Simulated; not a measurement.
The calculation used DFT PBE, scalar-relativistic, plane waves, PAW. All cells share a 420 eV cutoff and Γ-centred k meshes spaced about 0.3 Å⁻¹ or finer (0.25 for metals, 2π included). Collinear spin where magnetic atoms keep a moment.

Temperature and zero-point effects are left out.

Two relaxed structures of MoBr5:

A. (ferromagnetic moments up to 0.7 μB)

Space group C2/m (No. 12). a = 6.947 Å, b = 19.281 Å, c = 6.380 Å, α = 90.00°, β = 90.49°, γ = 90.00°
| atom | site | symmetry | x | y | z |
| --- | --- | --- | --- | --- | --- |
| Mo | 4h | 2 | 0.5000 | 0.3933 | 0.5000 |
| Br | 8j | 1 | 0.3475 | 0.3120 | 0.2612 |
| Br | 8j | 1 | 0.7889 | 0.4042 | 0.2835 |
| Br | 4i | m | 0.1417 | 0.0000 | 0.7225 |

B. (ferromagnetic moments up to 0.7 μB)

Space group P6_3/mmc (No. 194). a = 8.305 Å, b = 8.305 Å, c = 8.977 Å, α = 90.00°, β = 90.00°, γ = 120.00°
| atom | site | symmetry | x | y | z |
| --- | --- | --- | --- | --- | --- |
| Mo | 2c | -6m2 | 0.3333 | 0.6667 | 0.2500 |
| Br | 6h | mm2 | 0.6666 | 0.8333 | 0.2500 |
| Br | 4f | 3m. | 0.3333 | 0.6667 | 0.9742 |

Question: Which would you expect to be lower, and how large is the difference?

Answer: A is lower, by 18 meV/atom. A has space group C2/m (No. 12), 35.6 Å³/atom and no gap on its mesh; B has space group P6_3/mmc (No. 194), 44.7 Å³/atom and no gap. Counting Br atoms around Mo (those within 1.25 times the shortest such distance or 1.15 times the sum of covalent radii, 1.27 where that leaves under three; a plus sign parts nearer from farther groups), A has Mo 4+2 and B has Mo 5. Both come from trial cells of a structure search.

For metals, differences of a few meV/atom aren't resolved. No dispersion correction is applied, so the spacing and binding between layers, chains or molecules are poorly described (C2/m, P6_3/mmc), and this can change margins and order among such cells. The magnetic state reached may not be the lowest. Cells relaxed within their symmetry can be saddle points. Some structure types and database cells were kept out of the candidates from the start, so a known form may be missing.

Time and hardware: of two of the runs behind this (PBE cell relaxation; inputs of 12 atoms), the shorter needed 2.1 min of wall time and the longer 2.8 min, on 1 to 4 threads of Intel Xeon 6975P-C (Granite Rapids). Launch command of the longer: `dft run input.yaml --threads 1 --pin off --max-ram 2560MiB --backend cpu --events-out ev --progress --plain --runs-dir out`. The hosts were shared with other jobs. The program was a development build.
